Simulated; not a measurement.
## MoCl₄: settings compared

Run with:

```bash
dft run input.yaml --threads 1 --pin off --max-ram 2560MiB --backend cpu --events-out ev --progress --plain --runs-dir out
```

The input file (plane waves):

```yaml
crystal:
  lattice:
    - [0.0, 6.737652, 0.0]
    - [5.916205, -3.368826, 0.0]
    - [-0.546003, 3.368826, -6.063509]
  atoms:
    - { symbol: Cl, position: [0.1871, 0.2105, 0.8363] }
    - { symbol: Cl, position: [0.8129, 0.7895, 0.1637] }
    - { symbol: Cl, position: [0.2871, 0.7597, 0.1855] }
    - { symbol: Cl, position: [0.7129, 0.2403, 0.8145] }
    - { symbol: Cl, position: [0.2792, 0.7443, 0.6983] }
    - { symbol: Cl, position: [0.2332, 0.2557, 0.3017] }
    - { symbol: Cl, position: [0.7208, 0.2557, 0.3017] }
    - { symbol: Cl, position: [0.7668, 0.7443, 0.6983] }
    - { symbol: Mo, position: [0.27974, 0.0, 0.0] }
    - { symbol: Mo, position: [0.72026, 0.0, 0.0] }
  symmetry: { tolerance: 0.0003 }
kpoints:
  mp_grid: { grid: [4, 4, 4], shift: [0, 0, 0] }
magnetization:
  spin_polarized: false
scf:
  occupations: { method: cold, width: 0.1084 }
hamiltonian:
  pseudopotentials: { kind: paw }
  xc: r2scan
basis:
  ecutwfc: 500
output:
  forces: true
  stress: true
  eigenvalues: true
```

Origin of the cell: a known structure type with other elements, at an estimated volume, so it need not be a known compound.

Output of this run (shortened):

```
Pseudopotentials: kind: paw
Pseudopotential: Cl, paw, valence charge 7, recommended cutoff 500 eV (meta_gga), Cl.paw
Pseudopotential: Mo, paw, valence charge 14, recommended cutoff 500 eV (meta_gga), Mo.paw
Functional definition: r2SCAN
  exchange = r2scan_x(k0 = k0, k1 = k1, a1 = a1)
  correlation = r2scan_c
Crystal: 10 atoms, lattice volume = 241.700 Å³
Basis set: ecut = 500 eV, 6147 PW (Γ), exchange–correlation on 200×200×216 points (64 copies of the dense FFT grid, shifted against one another)
Bands: 52, of which v1, the nominal top of the filled ones, is band 42 counted from 1 (41 counted from 0)
Symmetry: 4 space group operations
Space group: C2/m (ITA 12), of the structure as read, at distance tolerance 1.9e-3 Å
[… 7 lines left out …]
Initial density: superposition of atomic densities (neutral atoms: chi_scale 0, normalization atom), corrected by the library's trained network
Functional: x = r2scan, c = r2scan; τ floored in thin density (d = 2e-4 eV/Å³)
SCF iter   1: F=—  HF=-18613.844200 eV  Δρ=1.71e-2  dr2=8.02e-1  dr2_τ=1.78e-1
SCF iter   2: F=—  HF=-18613.818081 eV  S|Δr|=    0.00e0  Δρ=1.05e-2  dr2=1.63e-1  dr2_τ=3.44e-2  defer=48
SCF iter   3: F=—  HF=-18613.794099 eV  S|Δr|=    0.00e0  Δρ=5.23e-3  dr2=6.57e-2  dr2_τ=3.21e-3  defer=48
SCF iter   4: F=—  HF=-18613.787461 eV  S|Δr|=    0.00e0  Δρ=2.36e-3  dr2=2.02e-2  dr2_τ=1.75e-4  defer=48
SCF iter   5: F=—  HF=-18613.784909 eV  S|Δr|=    0.00e0  Δρ=5.85e-4  dr2=1.25e-3  dr2_τ=3.26e-5  defer=48
SCF iter   6: F=—  HF=-18613.784804 eV  S|Δr|=    0.00e0  Δρ=2.37e-4  dr2=1.16e-4  dr2_τ=7.70e-6  defer=48
SCF iter   7: F=—  HF=-18613.784810 eV  S|Δr|=    0.00e0  Δρ=5.13e-5  dr2=4.33e-6  dr2_τ=3.14e-7  defer=48
SCF iter   8: F=—  HF=-18613.784651 eV  S|Δr|=    0.00e0  Δρ=1.50e-5  dr2=5.51e-7  dr2_τ=5.16e-8  defer=48
SCF iter   9: F=-18613.784651 eV  HF=-18613.784651 eV  S|Δr|=    0.00e0  Δρ=4.89e-6  dr2=6.21e-8  dr2_τ=4.20e-9
SCF 1 converged in 9 iterations: F = -18613.784651 eV  dr2 = 6.21e-8
SCF converged after 9 iterations
Stability not checked: this state was not tested for a lower state beside it, because cold or Methfessel-Paxton smearing, or corrected tetrahedra, fill the levels in a way that the test cannot read (fill_not_monotonic; […]
Free energy (F): -18613.784651 eV
Harris-Foulkes:  -18613.784651 eV  (|F-HF|=7.28e-12)
Internal energy: -18613.780120 eV  (E = F + TS)
E sigma→0 (E₀):  -18613.783141 eV
Entropy (-TS):   -0.004531 eV (-0.453 meV/atom)
Fermi energy:    4.954263 eV
--- Per-component energies (eV) ---
  E_band       = -758.790814
  E_kinetic    = 2153.268968
  E_local      = -6099.052291  (includes V_loc(G=0)·N_el)
  E_nonlocal   = 509.670473
  E_hartree    = 2206.647318
  E_xc         = -1182.396951
  E_vxc        = -1577.706244  (∫ρ·V_xc dr)
  E_paw        = -11763.727991  (= ΣΔE_a)
  E_vpaw       = -247.295589  (= ΣTr[D̂ρ^β])
  E_aug_tail   = 0.000296  (compensation charges beyond the density's cutoff)
  E_vtau       = 89.032114  (kinetic-family band-sum trace: ∫τ·v_τ [+ j·A + Jᵃ·Aᵃ] dr)
  E_ewald      = -4436.656282
  E_core_change = -1.533662  (= ΣΔE_core)
  E_smearing   = -0.004531  (= −TS)
  Σ components = -18613.784651   (vs F -18613.784651, Δ=0.00e0)
[… 6 lines left out …]
  atom   6  Cl     0.031327     0.187673    -0.031818
  atom   7  Cl     0.031327    -0.187673    -0.031818
  atom   8  Cl    -0.031327    -0.187673     0.031818
  atom   9  Mo     0.000000     1.373088     0.000000
  atom  10  Mo     0.000000    -1.373088    -0.000000
  max |Σ_I F_I| component: 2.22e-16 eV/Å
--- Stress (GPa, compression-positive) ---
       -0.435121       0.000000      -0.904030
        0.000000      -4.464634       0.000000
       -0.904030       0.000000       0.119346
  P = ⅓ Tr σ = -1.5935 GPa (-15.935 kbar)
```

The same input was run again with these changes:

1. `kpoints.mp_grid.grid` [4, 4, 4] → [2, 2, 2]
2. `scf.mixing.preconditioner` default → local_kerker; `accuracy` default → low
3. `crystal.symmetry` { tolerance: 0.0003 } → { detect: false }; `basis.ecutwfc` 500 → "250 eV"
4. `crystal.symmetry` { tolerance: 0.0003 } → { detect: false }; `hamiltonian.xc` r2scan → revpbe

```
 run        end  SCF iterations  P (GPa)  max force component (eV/Å)  moment (μB)  ΔE(σ→0) (meV/atom)
base  converged               9    -1.59                       1.373            –                   0
   1  converged               9    -1.55                       1.342            –                1.85
   2  converged               7    -1.59                       1.373            –                0.00
   3  converged              10    -1.51                       1.512            –              174.38
   4  converged              10     1.52                       1.159            –                   –
```

Energies are compared only where functional, datasets, charge and starting cell are the same.

Not properties of the system: run 3 (too coarse or loose: `basis.ecutwfc` = "250 eV").

Caveats of the base run: no moments, though an odd count or open d shells may carry them.

Run 1: the k mesh is coarse if the cell is a metal.
Run 3: the cutoff lies below the datasets' advice.
Run 4: forces of this functional can be a tenth off on datasets made under PBE.

Time of the base run: 26 s on 1 thread of Intel(R) Xeon(R) 6975P-C (Granite Rapids), with other jobs on the host, peak memory 1.2 GiB, from the program's own first density.
